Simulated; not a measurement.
CHCl3 on a (001) slab of C (R-3m (No. 166)), a single plane, 1 a cell of 47.4 Å², relaxed and still whole (its atoms last):

```
CELL_PARAMETERS angstrom
7.39515 0.00000 0.00000
-3.69757 6.40439 0.00000
0.00000 0.00000 19.70371
ATOMIC_POSITIONS crystal
C 0.55556 0.44444 0.40601
C 0.55480 0.77792 0.40589
C 0.55575 0.11195 0.40602
C 0.88824 0.44464 0.40602
C 0.88905 0.77854 0.40535
C 0.88885 0.11114 0.40535
C 0.22248 0.44539 0.40589
C 0.22227 0.77772 0.40589
C 0.22165 0.11135 0.40535
C 0.44490 0.22297 0.40593
C 0.44394 0.55606 0.40599
C 0.44414 0.88873 0.40599
C 0.77723 0.22276 0.40593
C 0.77743 0.55530 0.40593
C 0.77804 0.88954 0.40534
C 0.11086 0.22215 0.40534
C 0.11147 0.55625 0.40599
C 0.11065 0.88934 0.40534
Cl 0.75795 0.78596 0.59901
C 0.99996 0.00011 0.57225
Cl 0.02785 0.24211 0.59904
Cl 0.21409 0.97221 0.59899
H 0.99994 0.00015 0.51703
```

Theory: DFT PBE+D3(BJ), scalar-relativistic, plane waves, PAW. Cutoff 420 eV; k points 3×3×1 on the computed 23-atom cell (Γ-centred); Gaussian smearing, width 0.05 eV; no spin polarisation. The cell repeats along c with a dipole correction in the vacuum.

It binds with 0.38 eV a molecule against the clean slab and the free molecule (no zero-point or thermal terms); its shortest contact is H–C 2.62 Å. Take first-order desorption with no barrier to adsorption, no reaction on the face and an assumed prefactor of 10^13 s⁻¹.

(1) How long does a molecule stay at 573 K?

(2) Where does its peak lie in a desorption experiment heated at 5 K/s?

(3) Is this physisorption or chemisorption?

Results:

(1) τ = ν⁻¹·exp(E/k_BT) with k_BT = 0.0494 eV: E/k_BT = 7.7, so τ ≈ 2×10^-10 s. At about one hit a site a second (10⁻⁶ mbar) the coverage is near τ × 1 s⁻¹, so a layer needs more than atmospheric pressure.

(2) The peak obeys E/(k_B·T_p²) = (ν/β)·exp(−E/k_BT_p). Solving gives T_p ≈ 147 K (E/k_BT_p = 29.9). An error of 0.1 eV in E moves it by about 39 K, and larger molecules have larger prefactors, which lowers it.

(3) The tightest contact, Cl–C 3.88 Å, is 2.18 times the sum of covalent radii, and deformation and lateral interaction add up to -0.05 eV; under 0.01 e cross the plane between them. This is physisorption.

Wall-clock times, where recorded: PBE+D3(BJ) single point (3 runs, 5 to 23 atoms), 5.7 to 23 s each on 2 threads; PBE+D3(BJ) cell relaxation (2 atoms), 23 s on one thread; PBE+D3(BJ) relaxation (5 runs, 5 to 23 atoms), 11 s to 7.3 min each on 2 to 4 threads. They ran on Arm Neoverse V1 or Intel Xeon Platinum 8375C (Ice Lake). Launch command of the longest: `dft run input.yaml --threads 2 --pin off --max-ram 6144MiB --backend cpu --events-out ev --progress --plain --runs-dir out`. Each time covers all that its run computed. The hosts were shared, and the program was a development build.
